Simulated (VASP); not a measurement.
DyTe:

```
Dy Te
1.0
     3.69341    0.00000    0.00000
     0.00000    3.69341    0.00000
     0.00000    0.00000    3.69341
Dy Te
1 1
Direct
  0.00000 0.00000 0.00000
  0.50000 0.50000 0.50000
```

The cell comes from a database or a generator and needn't be the stable form of this composition.

Base run:

* Program: VASP 6.6.1
* Functional: PBE
* Potentials or basis: VASP PAW PBE potentials, release 64 (Dy, Te)
* Cutoff: 520 eV
* k mesh: 5 × 5 × 5
* Occupations: gaussian, width 0.05 eV
* Spin: collinear spin, ferromagnetic start
* Starting moments: [5.0, 0.0] μB
* Hubbard terms: Dy f U = 4 eV

Its results: band gap on the k mesh none (metal or under the smearing width); pressure 9.9 GPa.

Question: The run is repeated on the same cell with these changes: spin from collinear spin, ferromagnetic start to no spin polarisation; further incar settings from ALGO = Normal; EDIFF = 1e-06; NBANDS = 24 to ALGO = Normal; EDIFF = 1e-06; NBANDS = 20. What comes out?

Answer: Band gap on the k mesh none (metal or under the smearing width); pressure 8.6 GPa.

Caveats: the magnetic or orbital state may not be the lowest (some runs); spin-orbit coupling is left out, which moves the levels of the heavy elements (some runs); U without spin polarisation on a metal has little footing (some runs).

Not every run made on this cell is shown here.

Of two timed runs behind this (PBE+U single point; inputs of 2 atoms), the shorter took 17 s of wall time and the longer 60 s, on one MPI rank of Intel Xeon 6975P-C (Granite Rapids) or Intel Xeon Platinum 8259CL (Skylake/Cascade Lake). Launch command: `mpirun -np 1 vasp_std > vasp.out`. The hosts were shared, so the times are rough.
